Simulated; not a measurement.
The calculation used DFT PBE, scalar-relativistic, plane waves, PAW. Settings: cutoff 420 eV, Γ-centred meshes spaced at most about 0.3 Å⁻¹, and about 0.25 Å⁻¹ or finer for metals (2π included), Gaussian smearing. Collinear spin in cells that started with moments and kept them past the coarse steps, no spin elsewhere.

These are static total energies at zero pressure. All come from trial cells, and lower structures may exist.

Task: Order these relaxed structures of NbRu₂N₃ by energy, lowest first, with the energy over the lowest of them.
A.

Space group P4/mmm (No. 123). a = 3.929 Å, b = 3.929 Å, c = 5.065 Å, α = 90.00°, β = 90.00°, γ = 90.00°
```csv
atom,site,symmetry,x,y,z
Nb,1d,4/mmm,0.5000,0.5000,0.5000
Ru,1a,4/mmm,0.0000,0.0000,0.0000
Ru,1c,4/mmm,0.5000,0.5000,0.0000
N,2f,mmm.,0.0000,0.5000,0.0000
N,1b,4/mmm,0.0000,0.0000,0.5000
```

B.

Space group P6/mmm (No. 191). a = 5.060 Å, b = 5.060 Å, c = 2.966 Å, α = 90.00°, β = 90.00°, γ = 120.00°
| atom | site | symmetry | x | y | z |
| --- | --- | --- | --- | --- | --- |
| Nb | 1a | 6/mmm | 0.0000 | 0.0000 | 0.0000 |
| Ru | 2c | -6m2 | 0.6667 | 0.3333 | 0.0000 |
| N | 3g | mmm | 0.5000 | 0.5000 | 0.5000 |

C.

Space group Cmmm (No. 65). a = 4.312 Å, b = 10.141 Å, c = 3.044 Å, α = 90.00°, β = 90.00°, γ = 90.00°
```
atom  site  symmetry       x       y       z
  Nb    2a       mmm  0.0000  0.0000  0.0000
  Ru    4j       m2m  0.5000  0.1599  0.5000
   N    2b       mmm  0.5000  0.0000  0.0000
   N    4j       m2m  0.5000  0.3562  0.5000
```

Result: C (0 meV/atom), B (810 meV/atom), A (999 meV/atom). Forms: C Cmmm, no spin; B P6/mmm, no spin; A P4/mmm, moments up to 0.9 μB. Counting N atoms around Nb and Ru (those within 1.25 times the shortest such distance or 1.15 times the sum of covalent radii, 1.27 where that leaves under three; a plus sign parts nearer from farther groups; the shortest distance is added where it exceeds 1.18 times the sum of covalent radii): C has Nb 6, Ru 5; B has Nb 12 from 2.9 Å, Ru 6; A has Nb 4+8 from 2.8 Å, Ru 4. Even the lowest lies +0.17 eV/atom against the elements.

The magnetic state reached may not be the lowest. Cells relaxed within their symmetry can be saddle points. Some candidate types were left out of the draw beforehand, so a known form may be missing.

Run times: 3 of the runs behind this (PBE cell relaxation; inputs of 6 atoms) took 4.8 to 11 min of wall time each, on one thread of Intel Xeon at 2.5 GHz (Skylake/Cascade Lake). Launch command: `dft run input.yaml --threads 1 --pin off --max-ram 2560MiB --backend cpu --events-out ev --progress --plain --runs-dir out`. The hosts were shared with other jobs. The program was a development build.
